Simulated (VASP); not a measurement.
Si (a cell with a defect): relaxation of the atoms with PBE

The system is Si (a cell with a defect).

```
Si
1.0
    10.93800    0.00000    0.00000
     0.00000   10.93800    0.00000
     0.00000    0.00000   10.93800
Si
63
Direct
  0.75000 0.25000 0.00000
  0.75000 0.00000 0.25000
  0.00000 0.00000 0.00000
  0.25000 0.25000 0.00000
  0.50000 0.50000 0.00000
  0.75000 0.75000 0.00000
  0.25000 0.00000 0.25000
  0.50000 0.25000 0.25000
  0.75000 0.50000 0.25000
  0.50000 0.00000 0.50000
  0.75000 0.25000 0.50000
  0.75000 0.00000 0.75000
  0.00000 0.50000 0.00000
  0.25000 0.75000 0.00000
  0.00000 0.25000 0.25000
  0.25000 0.50000 0.25000
  0.50000 0.75000 0.25000
  0.00000 0.00000 0.50000
  0.25000 0.25000 0.50000
  0.50000 0.50000 0.50000
  0.75000 0.75000 0.50000
  0.25000 0.00000 0.75000
  0.50000 0.25000 0.75000
  0.75000 0.50000 0.75000
  0.00000 0.75000 0.25000
  0.00000 0.50000 0.50000
  0.25000 0.75000 0.50000
  0.00000 0.25000 0.75000
  0.25000 0.50000 0.75000
  0.50000 0.75000 0.75000
  0.00000 0.75000 0.75000
  0.62500 0.12500 0.12500
  0.87500 0.37500 0.12500
  0.87500 0.12500 0.37500
  0.12500 0.12500 0.12500
  0.37500 0.37500 0.12500
  0.62500 0.62500 0.12500
  0.87500 0.87500 0.12500
  0.37500 0.12500 0.37500
  0.62500 0.37500 0.37500
  0.87500 0.62500 0.37500
  0.62500 0.12500 0.62500
  0.87500 0.37500 0.62500
  0.87500 0.12500 0.87500
  0.12500 0.62500 0.12500
  0.37500 0.87500 0.12500
  0.12500 0.37500 0.37500
  0.37500 0.62500 0.37500
  0.62500 0.87500 0.37500
  0.12500 0.12500 0.62500
  0.37500 0.37500 0.62500
  0.62500 0.62500 0.62500
  0.87500 0.87500 0.62500
  0.37500 0.12500 0.87500
  0.62500 0.37500 0.87500
  0.87500 0.62500 0.87500
  0.12500 0.87500 0.37500
  0.12500 0.62500 0.62500
  0.37500 0.87500 0.62500
  0.12500 0.37500 0.87500
  0.37500 0.62500 0.87500
  0.56250 0.93750 0.93750
  0.12500 0.87500 0.87500
```

The cell was built by a generator and needn't be a form met in nature.

* Program: VASP 6.6.1
* Task: relaxation of the atoms
* Functional: PBE
* Potentials or basis: VASP PAW PBE potentials, release 64 (Si)
* Cutoff: 300 eV
* k mesh: 2 × 2 × 2
* Occupations: fermi-dirac, width 0.05 eV
* Spin: no spin polarisation
* Further INCAR settings: ALGO = Normal; EDIFF = 1e-06; IBRION = 2; EDIFFG = -0.005; NSW = 60

| Property | Result |
| --- | --- |
| Energy gained by relaxing | 12.7 meV/atom |
| Ionic steps | 19 |
| Pressure after relaxing | -1.8 GPa |
| Largest force after relaxing | 0.005 eV/Å |
| Band gap on the k mesh | none (metal or under the smearing width) |

Forces in eV/Å, atoms in the order of the input:
```
Si   0.001  0.004  0.002
Si   0.001  0.002  0.004
Si   0.005  0.000  0.000
Si   0.000  0.000  0.003
Si   0.000 -0.005  0.000
Si   0.003 -0.003  0.002
Si   0.000  0.003  0.000
Si  -0.003  0.000  0.000
Si   0.002 -0.003  0.000
Si   0.000  0.000 -0.005
Si   0.002  0.000 -0.003
Si   0.003  0.002 -0.003
Si   0.001 -0.001 -0.001
Si  -0.004 -0.001  0.002
Si  -0.002 -0.001 -0.001
Si   0.001  0.002 -0.001
Si  -0.002 -0.001  0.004
Si   0.001 -0.001 -0.001
Si   0.001 -0.001  0.002
Si   0.001 -0.001 -0.001
Si  -0.001  0.001  0.000
Si  -0.004  0.002 -0.001
Si  -0.002  0.004 -0.001
Si  -0.001  0.000  0.001
Si   0.003 -0.002  0.000
Si   0.001 -0.001 -0.001
Si   0.000 -0.002 -0.003
Si   0.003  0.000 -0.002
Si   0.000 -0.003 -0.002
Si  -0.002 -0.003 -0.003
Si   0.000  0.001  0.001
Si   0.002  0.003  0.003
Si   0.000  0.003  0.002
Si   0.000  0.002  0.003
Si   0.000 -0.001 -0.001
Si   0.001  0.000 -0.001
Si   0.002 -0.004  0.001
Si   0.004 -0.002  0.001
Si   0.001 -0.001  0.000
Si  -0.001  0.001  0.001
Si  -0.001  0.001 -0.002
Si   0.002  0.001 -0.004
Si  -0.001 -0.002  0.001
Si   0.004  0.001 -0.002
Si  -0.003  0.000  0.002
Si  -0.003 -0.002  0.003
Si  -0.001  0.001  0.001
Si  -0.002  0.000  0.003
Si   0.000  0.000  0.005
Si  -0.003  0.002  0.000
Si  -0.002  0.003  0.000
Si   0.003  0.000  0.000
Si   0.000 -0.003  0.000
Si  -0.003  0.003 -0.002
Si   0.000  0.005  0.000
Si   0.000  0.000 -0.003
Si  -0.001  0.001  0.001
Si   0.002  0.001  0.001
Si  -0.001 -0.002 -0.004
Si  -0.001  0.001  0.001
Si  -0.001 -0.004 -0.002
Si   0.000  0.000  0.000
Si  -0.005  0.000  0.000
```

Stress tensor (GPa, compression positive):
```
-1.80  0.52  0.52
 0.52 -1.80 -0.52
 0.52 -0.52 -1.80
```

The path:
| step | energy change (eV) | largest force (eV/Å) | pressure (GPa) |
| --- | --- | --- | --- |
| 1 | 0.0000 | 0.9325 | -0.99 |
| 2 | -0.2391 | 0.6632 | -1.11 |
| 3 | -0.3912 | 0.6321 | -1.26 |
| 4 | -0.5561 | 0.5121 | -1.41 |
| 5 | -0.6925 | 0.2681 | -1.73 |
| 6 | -0.6933 | 0.2840 | -1.70 |
| 7 | -0.7416 | 0.1683 | -1.75 |
| 8 | -0.7660 | 0.1558 | -1.79 |
| 9 | -0.7785 | 0.0746 | -1.80 |
| 10 | -0.7803 | 0.0657 | -1.80 |
| 11 | -0.7864 | 0.0392 | -1.80 |
| 12 | -0.7881 | 0.0721 | -1.80 |
| 13 | -0.7927 | 0.0412 | -1.81 |
| 14 | -0.7941 | 0.0442 | -1.81 |
| 15 | -0.7972 | 0.0234 | -1.81 |
| 16 | -0.7972 | 0.0233 | -1.81 |
| 17 | -0.7979 | 0.0116 | -1.80 |
| 18 | -0.7979 | 0.0091 | -1.80 |
| 19 | -0.7980 | 0.0048 | -1.80 |

Final structure:
```xyz
63
Lattice="10.9380 0.0000 0.0000 0.0000 10.9380 0.0000 0.0000 0.0000 10.9380" Properties=species:S:1:pos:R:3 pbc="T T T"
Si    8.2082    2.7265    0.0014
Si    8.2082    0.0014    2.7265
Si   10.9363   10.9372   10.9372
Si    2.8307    2.6383   10.8955
Si    5.4698    5.4707   10.9372
Si    8.0262    8.3808    0.0086
Si    2.8307   10.8955    2.6383
Si    5.5115    2.6383    2.6383
Si    8.2152    5.4702    2.7430
Si    5.4698   10.9372    5.4707
Si    8.2152    2.7430    5.4702
Si    8.0262    0.0086    8.3808
Si   10.9158    5.4912   10.9315
Si    2.7425    8.1988    0.0014
Si    0.0304    2.7174    2.7174
Si    2.7516    5.4386    2.7174
Si    5.4676    8.1988    2.7265
Si   10.9158   10.9315    5.4912
Si    2.7516    2.7174    5.4386
Si    5.4755    5.4912    5.4912
Si    8.1813    8.2257    5.5120
Si    2.7425    0.0014    8.1988
Si    5.4676    2.7265    8.1988
Si    8.1813    5.5120    8.2257
Si   10.9368    8.1918    2.7430
Si   10.9358    5.4712    5.4712
Si    2.7260    8.1918    5.4702
Si   10.9368    2.7430    8.1918
Si    2.7260    5.4702    8.1918
Si    5.4604    8.3808    8.3808
Si   10.8950    8.2257    8.2257
Si    6.8449    1.1900    1.1900
Si    9.5793    4.1005    1.3790
Si    9.5793    1.3790    4.1005
Si    1.4102    1.3451    1.3451
Si    4.1239    4.0588    1.3451
Si    6.8377    6.8443    1.3719
Si    9.5627    9.5693    1.3719
Si    4.1239    1.3451    4.0588
Si    6.8298    4.0795    4.0795
Si    9.5536    6.8534    4.1321
Si    6.8377    1.3719    6.8443
Si    9.5536    4.1321    6.8534
Si    9.5627    1.3719    9.5693
Si    1.3685    6.8277    1.3790
Si    4.2790    9.5621    1.1900
Si    1.3694    4.0996    4.0996
Si    4.0900    6.8277    4.1005
Si    6.8355    9.5715    4.1001
Si    1.3685    1.3790    6.8277
Si    4.0900    4.1005    6.8277
Si    6.7938    6.9325    6.9325
Si    9.4745    9.6132    6.9325
Si    4.2790    1.1900    9.5621
Si    6.8355    4.1001    9.5715
Si    9.4745    6.9325    9.6132
Si    1.3895    9.5772    4.0795
Si    1.3369    6.8534    6.8534
Si    4.0971    9.5693    6.8443
Si    1.3895    4.0795    9.5772
Si    4.0971    6.8443    9.5693
Si    6.1526   10.2544   10.2544
Si    1.3689    9.5715    9.5715
```

Levels at points of the mesh, in eV from the Fermi level:
```csv
k point,band 122,band 123,band 124,band 125,band 126,band 127,band 128,band 129
"(0.00, 0.00, 0.00)",-0.90,-0.48,-0.48,-0.23,0.41,0.41,0.68,0.74
"(0.50, 0.00, 0.00)",-0.94,-0.87,-0.71,-0.69,-0.27,-0.05,0.43,0.68
"(0.50, 0.50, 0.00)",-1.05,-0.86,-0.41,-0.30,-0.13,0.29,0.64,1.20
"(0.50, 0.50, 0.50)",-0.63,-0.63,-0.53,-0.53,0.16,0.16,0.66,1.32
```

Wall time 120 min on 1 thread of Intel(R) Xeon(R) Platinum 8559C (Emerald Rapids), on a shared host, peak memory 0.73 GiB.

Caveat: the cutoff is under 1.25 times the usual one of these potentials, so pressure, stress and relaxed cells hold a basis-set (Pulay) error.
